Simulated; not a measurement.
# Energy ranking of TaAl5B structures

The calculation used an electronic-structure code, DFT PBE, scalar-relativistic, plane waves, PAW. All cells share a 420 eV cutoff and Γ-centred k meshes spaced at most about 0.3 Å⁻¹ (about 0.25 or finer for metals, 2π included). No spin polarisation.

Energies over the elements count from the elements' standard structures at the same level, with no fitted energy shifts.

Temperature and zero-point effects are left out. The comparison covers the computed candidates alone. These runs have no spin–orbit coupling, which can matter for Ta.

Invented guesses were relaxed alike, and ends that match in structure were merged. ΔE counts from the first row. Coordination counts Al or Ta atoms around B (for each partner element, those within 1.25 times its shortest distance or 1.15 times the sum of covalent radii, where it is the nearest in units of that sum or under 1.3; a plus sign parts groups by distance over the sum of covalent radii). The ends were matched against large subsets of the Crystallography Open Database and the Materials Project, so a missing match doesn't prove that a structure is unreported.

```tsv
#	reached from	type and space group	atoms	Å³/atom	coordination	ΔE (meV/atom)	gap on mesh (eV)	in databases
1	a cell proposed by chemical analogy	P-3m1 (No. 164)	14	15.5	B 6	0	0.00	no match
2	a cell proposed by chemical analogy	Cmcm (No. 63)	14	14.8	B 6+1	26	0.00	no match
3	a cell proposed by chemical analogy	P4/mmm (No. 123)	7	15.7	B 4+2	186	0.00	no match
```

The lowest: Space group P-3m1 (No. 164), trigonal, a = 2.973 Å, c = 28.346 Å. Around Ta lie 6 B at 2.42–2.43 Å, 3 Al at 2.83 Å, 6 Ta at 2.97 Å and 1 Ta at 3.43 Å; Al on its first site has 12 Al at 2.81–2.97 Å; Al on its second site is surrounded by 12 Al at 2.81–2.97 Å; Al on its third site is surrounded by 12 Al at 2.85–2.97 Å; around B lie 3 B at 1.72 Å and 6 Ta at 2.42–2.43 Å; 2 more sites not described. Its energy over the elements is −0.18 eV/atom. It lies below the elements, which doesn't yet make it stable against other compounds or structures. An observed structure of this formula, if there is one, may be missing.

```cif
data_structure
_symmetry_space_group_name_H-M 'P 1'
_symmetry_Int_Tables_number 1
_cell_length_a 2.9729
_cell_length_b 2.9729
_cell_length_c 28.3461
_cell_angle_alpha 90.000
_cell_angle_beta 90.000
_cell_angle_gamma 120.000
_cell_volume 216.96
loop_
_atom_site_label
_atom_site_type_symbol
_atom_site_fract_x
_atom_site_fract_y
_atom_site_fract_z
_atom_site_occupancy
Ta1 Ta 0.00000 0.00000 0.43951 1
Ta2 Ta 0.00000 0.00000 0.56049 1
Al1 Al 0.66667 0.33333 0.27945 1
Al2 Al 0.00000 0.00000 0.20078 1
Al3 Al 0.33333 0.66667 0.12049 1
Al4 Al 0.66667 0.33333 0.04042 1
Al5 Al 0.33333 0.66667 0.95958 1
Al6 Al 0.66667 0.33333 0.64003 1
Al7 Al 0.33333 0.66667 0.35997 1
Al8 Al 0.00000 0.00000 0.79922 1
Al9 Al 0.66667 0.33333 0.87951 1
Al10 Al 0.33333 0.66667 0.72055 1
B1 B 0.33333 0.66667 0.50009 1
B2 B 0.66667 0.33333 0.49991 1
```

The second: Space group Cmcm (No. 63), orthorhombic, a = 3.641 Å, b = 37.196 Å, c = 3.053 Å. Ta is surrounded by 6 B at 2.50–2.51 Å, 5 Al at 2.83–2.93 Å, 4 Ta at 2.95–3.05 Å and 2 Ta at 3.64 Å; Al on its first site is surrounded by 12 Al at 2.78–3.05 Å; around Al on its second site lie 12 Al at 2.78–3.05 Å; B has 2 B at 1.76 Å, 1 Al at 2.36 Å and 6 Ta at 2.50–2.51 Å; 3 more sites not described. Counting Al or Ta atoms around B, the first has B 6 and the second has B 6+1. The first holds B–B nets (shortest 1.72 Å); the second holds B–B chains (shortest 1.76 Å). Cells relaxed within their symmetry can be saddle points. Some structure types and database cells were kept out of the candidates from the start, so a known form may be missing.
